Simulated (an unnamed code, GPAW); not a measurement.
# Geometry or basis: what sets the conductance of ethane-1,2-dithiol between two Pd chains, part 4 of 5

Wanted: T(E) of ethane-1,2-dithiol between two Pd chains at a relaxed geometry in two programs, beside the unrelaxed structure.

GPAW 26.7.0 and the unnamed code; unnamed-code plane waves; relaxation of the junction with the lead ends held; PAW set soft_1 (the session's first sound run).

So far, transmission at the Fermi level (one spin): step 3 (plane waves, PBE) 0.742; step 4 (GPAW, dzp, PBE, GPAW) 0.682; step 5 (single-zeta polarised basis, PBE, GPAW) 0.879; step 6 (minimal basis, PBE, GPAW) 0.728. Also conductance of the perfect lead (G₀): step 3 3.99.

**7. revPBE in the dzp basis: xc = "revPBE"**

Level of this step: GPAW LCAO, PAW setups; Landauer transmission from Green's functions with principal layers (ASE), zero bias (GPAW).

Back in the dzp basis, the functional changes from PBE to revPBE, to set the spread between functionals beside that between bases.

The input, run.py:

```python
import json
import numpy as np
from ase import Atoms
from ase.transport.calculators import TransportCalculator
from gpaw import GPAW, FermiDirac
from gpaw.lcao.tools import get_lcao_hamiltonian
from scipy.linalg import eigh

# The junction with lead layers at both ends, along the third cell vector
device = Atoms(
    ['Pd', 'Pd', 'Pd', 'Pd', 'Pd', 'Pd', 'Pd', 'Pd', 'S', 'H', 'H', 'C', 'C', 'H', 'H', 'S', 'Pd', 'Pd', 'Pd', 'Pd', 'Pd', 'Pd', 'Pd', 'Pd'],
    positions=[
        [4.66787, 4.50000, 1.25000],
        [4.66787, 4.50000, 3.75000],
        [4.66787, 4.50000, 6.25000],
        [4.66787, 4.50000, 8.75000],
        [4.66787, 4.50000, 11.25000],
        [4.66787, 4.50000, 13.75000],
        [4.15444, 4.10637, 16.19175],
        [5.28041, 4.87398, 18.34439],
        [5.23912, 3.84791, 20.29179],
        [5.99911, 4.29587, 23.10994],
        [4.69751, 5.85516, 21.59016],
        [4.43141, 4.79358, 21.66569],
        [4.90918, 4.20132, 23.00969],
        [4.64288, 3.13981, 23.08542],
        [3.34151, 4.69881, 21.56541],
        [4.10177, 5.14713, 24.38371],
        [4.05896, 4.12154, 26.33136],
        [5.18553, 4.88911, 28.48370],
        [4.66787, 4.50000, 30.92532],
        [4.66787, 4.50000, 33.42532],
        [4.66787, 4.50000, 35.92532],
        [4.66787, 4.50000, 38.42532],
        [4.66787, 4.50000, 40.92532],
        [4.66787, 4.50000, 43.42532]],
    cell=[[9.33574, 0.0, 0.0], [0.0, 9.0, 0.0], [0.0, 0.0, 44.67532]],
    pbc=True)

# One principal layer of the lead: the first 5 atoms of the device
lead = Atoms(
    ['Pd', 'Pd', 'Pd', 'Pd', 'Pd'],
    positions=[
        [4.66787, 4.50000, 1.25000],
        [4.66787, 4.50000, 3.75000],
        [4.66787, 4.50000, 6.25000],
        [4.66787, 4.50000, 8.75000],
        [4.66787, 4.50000, 11.25000]],
    cell=[[9.33574, 0.0, 0.0], [0.0, 9.0, 0.0], [0.0, 0.0, 12.5]],
    pbc=True)

settings = dict(mode='lcao', basis='dzp', xc='revPBE', h=0.2,
                occupations=FermiDirac(0.1), maxiter=250,
                mixer=dict(beta=0.1, nmaxold=8, weight=100.0),
                convergence=dict(density=0.0001))
energies = np.arange(-2, 2 + 1e-9, 0.025)
eta = 0.0001
n1, n2 = 1, 1
# k and -k transmit alike, so half of the mesh across the current serves
mesh = [(i, j) for i in range(n1) for j in range(n2) if (i, j) <= (-i % n1, -j % n2)]
weights = np.array([1 if (i, j) == (-i % n1, -j % n2) else 2 for i, j in mesh]) / (n1 * n2)


def ground_state(atoms, size, txt):
    atoms.calc = GPAW(kpts={'size': size, 'gamma': True}, symmetry={'tolerance': 1e-3}, txt=txt, **settings)
    atoms.get_potential_energy()
    return atoms.calc.get_fermi_level()


def blocks(atoms, fermi, points, nz, cells):
    """H - E_F S and S between cell 0 and the cells above it, at each point across the current."""
    kz = np.arange(nz) / nz
    calc = atoms.calc.fixed_density(kpts=[(*k, z) for k in points for z in kz], symmetry='off', txt=None)
    H, S = get_lcao_hamiltonian(calc)
    H = (H - fermi * S).reshape(len(H), len(points), nz, *S.shape[1:])
    S = S.reshape(H.shape[1:])
    phases = [np.exp(-2j * np.pi * kz * R) / nz for R in cells]
    return [(np.einsum('skzij,z->ksij', H, p), np.einsum('kzij,z->kij', S, p)) for p in phases]


def pair(a, b):
    return np.block([[a, b], [b.T.conj(), a]])


def count_channels(h, s, cells, nk=240):
    """Half the number of times that the lead's bands cross each energy, unfolded to its shortest repeat."""
    b = len(h) // cells
    bands = []
    for k in (np.arange(nk + 1) + 0.5) / nk:
        hk, sk = h[:b, :b].copy(), s[:b, :b].copy()
        for R in range(1, cells):
            phase, block = np.exp(2j * np.pi * k * R), slice(R * b, (R + 1) * b)
            hk += h[:b, block] * phase + (h[:b, block] * phase).T.conj()
            sk += s[:b, block] * phase + (s[:b, block] * phase).T.conj()
        w, u = eigh(sk)
        x = u[:, w > 1e-5] / w[w > 1e-5]**0.5  # drop near-dependent combinations
        bands.append(np.r_[eigh(x.T.conj() @ hk @ x, eigvals_only=True), [1e9] * (w <= 1e-5).sum()])
    below = np.array(bands)[:, :, None] < energies
    return (below[1:] != below[:-1]).sum((0, 1)) / 2


fermi_lead = ground_state(lead, (1, 1, 9), 'lead.txt')
fermi_device = ground_state(device, (1, 1, 2), 'device.txt')
T, channels, eigen, tail, misfit, shifts = [], [], [], 0.0, 0.0, []
for first in range(0, len(mesh), 192):
    points = [(i / n1, j / n2) for i, j in mesh[first:first + 192]]
    (H0k, S0k), (H1k, S1k), (H2k, _) = blocks(lead, fermi_lead, points, 5, range(3))
    [(Hk, Sk)] = blocks(device, fermi_device, points, 2, [0])
    tail = max(tail, abs(H2k).max())
    for H0, S0, H1, S1, H, S in zip(H0k, S0k, H1k, S1k, Hk, Sk):
        n = len(S0)
        # Shift the lead onto the potential of the device's first layer
        shift = ((H[:, 0, 0] - H0[:, 0, 0]) / S0[0, 0]).real.mean()
        shifts.append(shift)
        misfit = max(misfit, abs(H[:, :n, :n] - H0 - shift * S0).max())
        Tk, Ck, Ek = [], [], []
        for s in range(len(H)):
            t = s % len(H0)  # a lead without moments serves both spins
            h1, s1 = pair(H0[t] + shift * S0, H1[t] + shift * S1), pair(S0, S1)
            leads = dict(h1=h1, s1=s1, energies=energies, eta=eta, eta1=eta, eta2=eta)
            calc = TransportCalculator(h=H[s], s=S, eigenchannels=3, **leads)
            Tk.append(calc.get_transmission())
            Ek.append(np.sort(calc.eigenchannels_ne, axis=0)[::-1])
            Ck.append(count_channels(h1, s1, 10))
        T.append(Tk)
        channels.append(Ck)
        eigen.append(Ek)
T, channels = np.array(T), np.array(channels)
mean, open_channels = np.einsum('kse,k->se', T, weights), np.einsum('kse,k->se', channels, weights)

print(f'basis functions: device {len(S)}, principal layer {n}')
print(f'Fermi level: lead {fermi_lead:.4f} eV, device {fermi_device:.4f} eV; lead shifted by {np.mean(shifts):.4f} eV')
print(f'largest coupling past the next layer {tail:.2e} eV, largest misfit of the first layer {misfit:.3f} eV')
print('  E-E_F (eV)   ' + 'T (one spin)  channels')
for e, t, c in zip(energies, mean.T, open_channels.T):
    print(f'{e:10.3f}  ', *[f'{x:11.4e}' for x in t], *[f'{x:9.4f}' for x in c])

kT = 8.617333e-5 * 300
fine = np.linspace(energies[0], energies[-1], 4001)
both = np.exp(np.interp(fine, energies, np.log(np.maximum(mean.sum(0) * 2 / len(mean), 1e-30))))
fermi = lambda mu: 1 / (1 + np.exp(np.clip((fine - mu) / kT, -200, 200)))
slope = fermi(0) * (1 - fermi(0)) / kT
G = np.trapezoid(both * slope, fine) / 2
seebeck = -np.trapezoid(both * slope * fine, fine) / (2 * G * 300) * 1e6
print(f'conductance at 300 K: {G:.5g} G0 a cell; thermopower {seebeck:.4g} uV/K')
bias = [0.1, 0.2, 0.5, 1.0, 1.5, 2.0]
current = [38.74 * np.trapezoid(both * (fermi(V / 2) - fermi(-V / 2)), fine) for V in bias]
for V, I in zip(bias, current):
    print(f'current from the zero-bias T(E) at {V} V: {I:.5g} uA')
zero = abs(energies).argmin()
json.dump(dict(energies=energies.tolist(), T=mean.tolist(), channels=open_channels.tolist(), G=G, seebeck=seebeck,
               bias=bias, current=current, tail=tail, misfit=misfit, shift=np.mean(shifts), n_device=len(S), n_lead=n,
               fermi=[fermi_lead, fermi_device], energy=device.get_potential_energy(),
               moments=device.get_magnetic_moments().tolist(), mesh=mesh, weights=weights.tolist(),
               T_k=T[:, :, zero].tolist(), eigen=np.array(eigen[0]).tolist()), open('result.json', 'w'))
```

Launch:

```
$ OMP_NUM_THREADS=1 OPENBLAS_NUM_THREADS=1 python run.py
```

Numbers of over 12 decimals in the logs are rounded to 6 here.

What it wrote:

```text
basis functions: device 504, principal layer 135
Fermi level: lead -3.9092 eV, device -3.8424 eV; lead shifted by -0.0015 eV
largest coupling past the next layer 1.03e-04 eV, largest misfit of the first layer 0.021 eV
  E-E_F (eV)   T (one spin)  [channel counts left out]
    -2.000    1.1583e-01
    -1.975    1.2858e-01
    -1.950    1.3757e-01
[...]
1.975    2.2502e-02
     2.000    2.2464e-02
conductance at 300 K: 0.61312 G0 a cell; thermopower 60.99 uV/K
current from the zero-bias T(E) at 0.1 V: 4.7082 uA
current from the zero-bias T(E) at 0.2 V: 9.2052 uA
current from the zero-bias T(E) at 0.5 V: 18.748 uA
current from the zero-bias T(E) at 1.0 V: 25.309 uA
current from the zero-bias T(E) at 1.5 V: 29.676 uA
current from the zero-bias T(E) at 2.0 V: 32.848 uA
```

This step gave:

```
conductance                                    : 0.6131 G₀
largest coupling past the next principal layer : 1.03e-4 eV
largest misfit of the first principal layer    : 0.02099 eV
shift that aligns the lead                     : -0.001457 eV
basis functions of the junction                : 504
basis functions of a principal layer           : 135
transmission at the Fermi level (one spin)     : 0.6383
```

One spin. Transmission, zone mean against energy, zero at the Fermi level:

| energy (eV) | transmission, zone mean |
| --- | --- |
| -2.000 | 0.116 |
| -1.800 | 0.0979 |
| -1.600 | 0.0469 |
| -1.400 | 0.0589 |
| -1.200 | 0.314 |
| -1.100 | 0.717 |
| -1.000 | 0.284 |
| -0.800 | 0.0589 |
| -0.600 | 0.193 |
| -0.575 | 0.207 |
| -0.450 | 0.395 |
| -0.400 | 0.263 |
| -0.200 | 0.556 |
| -0.125 | 1.03 |
| 0.000 | 0.638 |
| 0.200 | 0.118 |
| 0.400 | 0.0946 |
| 0.600 | 0.0714 |
| 0.800 | 0.0536 |
| 1.000 | 0.0414 |
| 1.200 | 0.0335 |
| 1.400 | 0.0283 |
| 1.600 | 0.0251 |
| 1.800 | 0.0232 |
| 2.000 | 0.0225 |

The conductance, 0.613 G₀, lies 4.8 % below that of the dzp run.

**8. Without the relaxation: geometry = "as built"**

The dzp basis with PBE on the structure as first built shows what the relaxation was worth.

run.py, as its differences from that of step 7:

```diff
@@ -18,14 +18,14 @@
         [4.66787, 4.50000, 13.75000],
-        [4.15444, 4.10637, 16.19175],
-        [5.28041, 4.87398, 18.34439],
-        [5.23912, 3.84791, 20.29179],
-        [5.99911, 4.29587, 23.10994],
-        [4.69751, 5.85516, 21.59016],
-        [4.43141, 4.79358, 21.66569],
-        [4.90918, 4.20132, 23.00969],
-        [4.64288, 3.13981, 23.08542],
-        [3.34151, 4.69881, 21.56541],
-        [4.10177, 5.14713, 24.38371],
-        [4.05896, 4.12154, 26.33136],
-        [5.18553, 4.88911, 28.48370],
+        [4.66787, 4.50000, 16.25000],
+        [4.66787, 4.50000, 18.75000],
+        [3.50268, 3.67644, 20.65486],
+        [6.08573, 4.62552, 21.74565],
+        [3.80877, 5.70389, 21.89480],
+        [3.94864, 4.64365, 22.13049],
+        [5.38710, 4.35634, 22.54483],
+        [5.52697, 3.29611, 22.78052],
+        [3.25000, 4.37447, 22.92967],
+        [5.83306, 5.32356, 24.02046],
+        [4.66787, 4.50000, 25.92532],
+        [4.66787, 4.50000, 28.42532],
         [4.66787, 4.50000, 30.92532],
@@ -51,3 +51,3 @@
 
-settings = dict(mode='lcao', basis='dzp', xc='revPBE', h=0.2,
+settings = dict(mode='lcao', basis='dzp', xc='PBE', h=0.2,
                 occupations=FermiDirac(0.1), maxiter=250,
```

What it wrote:

```text
basis functions: device 504, principal layer 135
Fermi level: lead -4.0563 eV, device -3.9965 eV; lead shifted by -0.0009 eV
largest coupling past the next layer 1.07e-04 eV, largest misfit of the first layer 0.028 eV
  E-E_F (eV)   T (one spin)  channels
    -2.000    2.6436e-01    3.0000
    -1.975    2.6519e-01    3.0000
    -1.950    2.6744e-01    3.0000
[...]
1.975    5.0431e-04    1.0000
     2.000    5.2027e-04    1.0000
conductance at 300 K: 0.79413 G0 a cell; thermopower 2.755 uV/K
current from the zero-bias T(E) at 0.1 V: 6.1023 uA
current from the zero-bias T(E) at 0.2 V: 11.801 uA
current from the zero-bias T(E) at 0.5 V: 23.49 uA
current from the zero-bias T(E) at 1.0 V: 34.319 uA
current from the zero-bias T(E) at 1.5 V: 38.664 uA
current from the zero-bias T(E) at 2.0 V: 44.321 uA
```

This step gave:

```yaml
conductance: 0.7941 G₀
largest_coupling_past_the_next_principal_layer: 1.07e-4 eV
largest_misfit_of_the_first_principal_layer: 0.02823 eV
shift_that_aligns_the_lead: -9.25e-4 eV
transmission_at_the_fermi_level_one_spin: 0.8067
```

One spin. Transmission, zone mean against energy, zero at the Fermi level:

| energy (eV) | transmission, zone mean |
| --- | --- |
| -2.000 | 0.264 |
| -1.900 | 0.275 |
| -1.800 | 0.310 |
| -1.700 | 0.357 |
| -1.600 | 0.398 |
| -1.500 | 0.416 |
| -1.400 | 0.406 |
| -1.300 | 0.380 |
| -1.200 | 0.352 |
| -1.100 | 0.351 |
| -1.050 | 0.488 |
| -1.000 | 0.286 |
| -0.900 | 0.293 |
| -0.800 | 0.309 |
| -0.700 | 0.191 |
| -0.600 | 0.192 |
| -0.500 | 0.268 |
| -0.400 | 0.514 |
| -0.300 | 0.672 |
| -0.200 | 0.733 |
| -0.100 | 0.772 |
| 0.000 | 0.807 |
| 0.025 | 0.809 |
| 0.100 | 0.785 |
| 0.200 | 0.117 |
| 0.300 | 0.0429 |
| 0.400 | 0.0191 |
| 0.500 | 0.00951 |
| 0.600 | 0.00506 |
| 0.700 | 0.00275 |
| 0.800 | 0.00148 |
| 0.900 | 7.5e-4 |
| 1.000 | 3.4e-4 |
| 1.100 | 1.2e-4 |
| 1.200 | 2.0e-5 |
| 1.300 | 1.1e-6 |
| 1.400 | 3.4e-5 |
| 1.500 | 9.9e-5 |
| 1.600 | 1.8e-4 |
| 1.700 | 2.7e-4 |
| 1.800 | 3.7e-4 |
| 1.900 | 4.5e-4 |
| 2.000 | 5.2e-4 |

The conductance, 0.794 G₀, lies 23 % above that of the dzp run.

**9. All levels side by side**

Times are wall times on the hardware named with each run. The series side by side:

| no. | run | conductance (G₀) | time | memory (GiB) |
| --- | --- | --- | --- | --- |
| 1 | pw PBE | 0.7004 | 3.9 min | 6.1 |
| 2 | dzp | 0.6443 | – | – |
| 3 | szp | 0.7121 | – | – |
| 4 | sz | 0.6467 | – | – |
| 5 | dzp revPBE | 0.6131 | – | – |
| 6 | asbuilt | 0.7941 | – | – |

**10. The levels side by side**

The curves are compared point by point over the common energies.

This step: comparison of transmission and cost over codes, levels and geometry; PAW set soft_1 (GPAW 26.7.0).

Ladder, by row:

| step | code | T at the Fermi level (sum over the listed spins) | conductance (G0) | r.m.s. T(E) from the first | wall time (s) | peak memory (GiB) | threads |
| --- | --- | --- | --- | --- | --- | --- | --- |
| pw-pbe | unnamed code | 0.742 | 0.7004 | 0 | 232.3 | 6.092 | 4 |
| dzp | GPAW | 0.682 | 0.6443 | 0.09168 | – | – | 1 |
| szp | GPAW | 0.879 | 0.7121 | 0.1518 | – | – | 1 |
| sz | GPAW | 0.7277 | 0.6467 | 0.08733 | – | – | 1 |
| dzp-revPBE | GPAW | 0.6383 | 0.6131 | 0.07685 | – | – | 1 |
| asbuilt | GPAW | 0.8067 | 0.7941 | 0.2093 | – | – | 1 |

Table of transmission, zone mean, sum over the listed spins by energy, zero at the Fermi level:

| energy (eV) | pw-pbe | dzp | szp | sz | dzp-revPBE | asbuilt |
| --- | --- | --- | --- | --- | --- | --- |
| -2.000 | 0.119 | 0.113 | 0.173 | 0.0977 | 0.116 | 0.264 |
| -1.800 | 0.0633 | 0.0958 | 0.0971 | 0.0656 | 0.0979 | 0.310 |
| -1.600 | 0.0355 | 0.0464 | 0.0566 | 0.0439 | 0.0469 | 0.398 |
| -1.400 | 0.0581 | 0.0576 | 0.146 | 0.0728 | 0.0589 | 0.406 |
| -1.275 | 0.200 | 0.119 | 0.510 | 0.267 | 0.129 | 0.372 |
| -1.200 | 0.673 | 0.273 | 0.196 | 0.584 | 0.314 | 0.352 |
| -1.175 | 0.885 | 0.380 | 0.152 | 0.589 | 0.438 | 0.347 |
| -1.150 | 0.928 | 0.517 | 0.0945 | 0.539 | 0.609 | 0.343 |
| -1.075 | 0.469 | 0.725 | 0.0439 | 0.164 | 0.698 | 0.374 |
| -1.000 | 0.166 | 0.363 | 0.0448 | 0.0608 | 0.284 | 0.286 |
| -0.800 | 0.0967 | 0.0563 | 0.0793 | 0.0584 | 0.0589 | 0.309 |
| -0.650 | 0.234 | 0.149 | 0.172 | 0.131 | 0.151 | 0.170 |
| -0.600 | 0.186 | 0.195 | 0.115 | 0.140 | 0.193 | 0.192 |
| -0.475 | 0.442 | 0.161 | 0.186 | 0.239 | 0.276 | 0.288 |
| -0.400 | 0.227 | 0.344 | 0.105 | 0.125 | 0.263 | 0.514 |
| -0.200 | 0.605 | 0.535 | 0.649 | 0.426 | 0.556 | 0.733 |
| -0.150 | 0.960 | 0.956 | 1.08 | 0.965 | 0.972 | 0.753 |
| -0.125 | 1.02 | 1.02 | 1.04 | 1.03 | 1.03 | 0.762 |
| -0.100 | 1.03 | 1.03 | 1.02 | 1.03 | 1.02 | 0.772 |
| 0.000 | 0.742 | 0.682 | 0.879 | 0.728 | 0.638 | 0.807 |
| 0.200 | 0.121 | 0.120 | 0.0816 | 0.0781 | 0.118 | 0.117 |
| 0.400 | 0.103 | 0.0962 | 0.0681 | 0.0631 | 0.0946 | 0.0191 |
| 0.600 | 0.0754 | 0.0715 | 0.0593 | 0.0548 | 0.0714 | 0.00506 |
| 0.800 | 0.0558 | 0.0532 | 0.0509 | 0.0475 | 0.0536 | 0.00148 |
| 1.000 | 0.0430 | 0.0410 | 0.0435 | 0.0411 | 0.0414 | 3.4e-4 |
| 1.200 | 0.0349 | 0.0331 | 0.0377 | 0.0364 | 0.0335 | 2.0e-5 |
| 1.400 | 0.0296 | 0.0282 | 0.0338 | 0.0335 | 0.0283 | 3.4e-5 |
| 1.600 | 0.0264 | 0.0251 | 0.0315 | 0.0321 | 0.0251 | 1.8e-4 |
| 1.800 | 0.0246 | 0.0233 | 0.0307 | 0.0322 | 0.0232 | 3.7e-4 |
| 2.000 | 0.0241 | 0.0227 | 0.0313 | 0.0339 | 0.0225 | 5.2e-4 |

(Continued in part 5 of 5.)

[Logs are printed without paths, hosts, clocks, repeated set-up lines and the standing remarks that a program may print on its own settings, such as how far it seeks lower states.]

[Hosts, paths, dates, database ids (printed as entryN), source tags and the programs' standing remarks are cut or masked in the printed files.]
